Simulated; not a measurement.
Level of theory: DFT PBE, scalar-relativistic, plane waves, PAW. Settings: cutoff 420 eV, Γ-centred meshes spaced at most about 0.3 Å⁻¹, and about 0.25 Å⁻¹ or finer for metals (2π included), Gaussian smearing. No spin polarisation in the final relaxations.

Temperature and zero-point effects are left out.

Compare these two cells of Si3P2, each relaxed at this level.

A.

```cif
data_structure
_symmetry_space_group_name_H-M 'P-3m1'
_symmetry_Int_Tables_number 164
_cell_length_a 4.3192
_cell_length_b 4.3192
_cell_length_c 4.9528
_cell_angle_alpha 90.000
_cell_angle_beta 90.000
_cell_angle_gamma 120.000
_cell_volume 80.02
loop_
_atom_site_label
_atom_site_type_symbol
_atom_site_symmetry_multiplicity
_atom_site_Wyckoff_symbol
_atom_site_fract_x
_atom_site_fract_y
_atom_site_fract_z
_atom_site_occupancy
Si1 Si 2 d 0.66667 0.33333 0.24932 1
Si2 Si 1 a 0.00000 0.00000 0.00000 1
P1 P 2 d 0.66667 0.33333 0.75353 1
```

B.

```cif
data_structure
_symmetry_space_group_name_H-M 'I4/mmm'
_symmetry_Int_Tables_number 139
_cell_length_a 4.5706
_cell_length_b 4.5706
_cell_length_c 7.6820
_cell_angle_alpha 90.000
_cell_angle_beta 90.000
_cell_angle_gamma 90.000
_cell_volume 160.48
loop_
_atom_site_label
_atom_site_type_symbol
_atom_site_symmetry_multiplicity
_atom_site_Wyckoff_symbol
_atom_site_fract_x
_atom_site_fract_y
_atom_site_fract_z
_atom_site_occupancy
Si1 Si 2 a 0.00000 0.00000 0.00000 1
Si2 Si 4 e 0.00000 0.00000 0.34697 1
P1 P 4 d 0.00000 0.50000 0.25000 1
```

Problem. Which is lower in energy, and by how much?

Solution. B is lower, by 36 meV/atom. A has space group P-3m1 (No. 164), 16.0 Å³/atom and no gap on its mesh; B has space group I4/mmm (No. 139), 16.0 Å³/atom and no gap. Counting P atoms around Si (those within 1.25 times the shortest such distance or 1.15 times the sum of covalent radii; the shortest distance is added where it is long for a bond; a slash parts the counts of unlike sites), A has Si 5/6 from 2.8 Å and B has Si 4/8 from 3.0 Å. B holds Si–Si pairs (shortest 2.35 Å); in A the shortest Si–Si distance is 2.78 Å, near bonding range too. Even the lower one lies +0.32 eV/atom against the reference forms of the elements (uncorrected), so neither is stable at this level. In A, around Si on a site of symmetry 3m lie 5 P at 2.46–2.50 Å and 3 Si at 2.78 Å; Si on a site of symmetry -3m has 6 P at 2.78 Å and 6 Si at 2.78 Å; P has 5 Si at 2.46–2.50 Å and 3 Si at 2.78 Å. In B, Si on a site of symmetry 4/mmm has 2 Si at 2.67 Å and 8 P at 2.99 Å; Si on a site of symmetry 4mm is surrounded by 1 Si at 2.35 Å, 4 P at 2.40 Å and 1 Si at 2.67 Å; P is surrounded by 4 Si at 2.40 Å and 4 Si at 2.99 Å. Both come from invented guesses. A third cell relaxed alike, in P-4m2, lies 18 meV/atom below the lower of the two.

Cells relaxed within their symmetry can be saddle points.

Cost: 3 of the runs behind this (PBE cell relaxation; inputs of 5 atoms) needed 21 to 34 s of wall time each, on one thread of AMD EPYC 9R45 (Zen 5). Launch command: `dft run input.yaml --threads 1 --pin off --max-ram 2560MiB --backend cpu --events-out ev --progress --plain --runs-dir out`. The hosts were shared, so the times are rough. The program was a development build.
